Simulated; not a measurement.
Method: DFT PBE, scalar-relativistic, plane waves, PAW. All cells share a 420 eV cutoff and Γ-centred k meshes spaced at most about 0.3 Å⁻¹ (about 0.25 or finer for metals, 2π included). No spin polarisation.

These are static total energies at zero pressure.

Two relaxed structures of Li2HRh2:

1.

```cif
data_structure
_symmetry_space_group_name_H-M 'P6_3/mmc'
_symmetry_Int_Tables_number 194
_cell_length_a 2.8469
_cell_length_b 2.8469
_cell_length_c 17.0351
_cell_angle_alpha 90.000
_cell_angle_beta 90.000
_cell_angle_gamma 120.000
_cell_volume 119.57
loop_
_atom_site_label
_atom_site_type_symbol
_atom_site_symmetry_multiplicity
_atom_site_Wyckoff_symbol
_atom_site_fract_x
_atom_site_fract_y
_atom_site_fract_z
_atom_site_occupancy
Li1 Li 4 f 0.66667 0.33333 0.37664 1
H1 H 2 b 0.00000 0.00000 0.75000 1
Rh1 Rh 2 c 0.33333 0.66667 0.25000 1
Rh2 Rh 2 a 0.00000 0.00000 0.00000 1
```

2.

```cif
data_structure
_symmetry_space_group_name_H-M 'C2/c'
_symmetry_Int_Tables_number 15
_cell_length_a 8.7469
_cell_length_b 5.7294
_cell_length_c 4.5916
_cell_angle_alpha 90.000
_cell_angle_beta 95.733
_cell_angle_gamma 90.000
_cell_volume 228.96
loop_
_atom_site_label
_atom_site_type_symbol
_atom_site_symmetry_multiplicity
_atom_site_Wyckoff_symbol
_atom_site_fract_x
_atom_site_fract_y
_atom_site_fract_z
_atom_site_occupancy
Li1 Li 8 f 0.62923 0.12770 0.46782 1
H1 H 4 e 0.50000 0.64003 0.75000 1
Rh1 Rh 8 f 0.87077 0.12343 0.04370 1
```

Question: Which form is favoured at zero pressure, and by what margin per atom?

Answer: Cell 1 is lower, by 19 meV/atom. Cell 1 has space group P6_3/mmc (No. 194), 12.0 Å³/atom and no gap on its mesh; cell 2 has space group C2/c (No. 15), 11.4 Å³/atom and no gap. Counting Li or Rh atoms around H (for each partner element, those within 1.25 times its shortest distance or 1.15 times the sum of covalent radii, where it is the nearest in units of that sum or under 1.3), cell 1 has H 3 and cell 2 has H 6. The lower one is the more open, so pressure narrows the difference. Both come from invented guesses. The lowest form computed isn't among them: it has space group P-3m1 (No. 164), 11.4 Å³/atom and lies 21 meV/atom below the best shown.

The k mesh leaves some 4 meV/atom of noise in the energy of each metallic cell. With hydrogen, zero-point motion can shift such differences by 10 meV/atom or more. Cells relaxed within their symmetry can be saddle points. Some candidate types were left out of the draw beforehand, so a known form may be missing.
